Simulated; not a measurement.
# Two states of CoGeAsF

```
CELL_PARAMETERS angstrom
3.74873 -0.07967 0.00785
-0.07967 3.73822 -0.01750
0.01638 -0.03649 7.89125
ATOMIC_POSITIONS crystal
Ge 0.22968 0.22329 0.13428
Ge 0.75423 0.73814 0.86148
Co 0.76335 0.24793 0.50819
Co 0.23288 0.75463 0.48580
As 0.25389 0.21914 0.65063
As 0.73211 0.71879 0.33574
F 0.74452 0.26052 0.98324
F 0.24383 0.70115 0.99205
```

Method: PBE, with U_eff = 4.92 eV on Co d (all-electron-ortho-atomic projectors); PAW, plane waves to 420 eV, 5×5×3 (shifted by 0.5, 0.5, 0 steps) mesh, fermi-dirac occupations (width 0.1 eV), atoms fixed.

State A: Co3 up, Co4 up (collinear spin). State B: Co3 up, Co4 down (collinear spin).

Problem. Compare the two self-consistent states.

Solution. State B is lower by 3.2 meV an atom at zero smearing. So small a gap isn't resolved on this mesh where a state is a metal.

```csv
state,free energy (meV/atom),largest moment in a small sphere (μB),net moment (μB/cell),gap on mesh (eV),pressure (GPa),largest force (eV/Å)
A,3.3,1.38,2.50,metal,27.7,3.89
B,0.0,1.55,0.03,metal,29.0,4.14
```

Origin: a cell with some sites substituted, so it need not be a known compound. Caveats: another magnetic order, which this cell may not hold, can open a gap; the k mesh is coarse if the cell is a metal; atoms or cell far from equilibrium.

Time and hardware: of two timed runs behind this (inputs of 8 atoms), the shorter needed 61 s of wall time and the longer 72 s, on one thread (processor not recorded). The program was a development build.
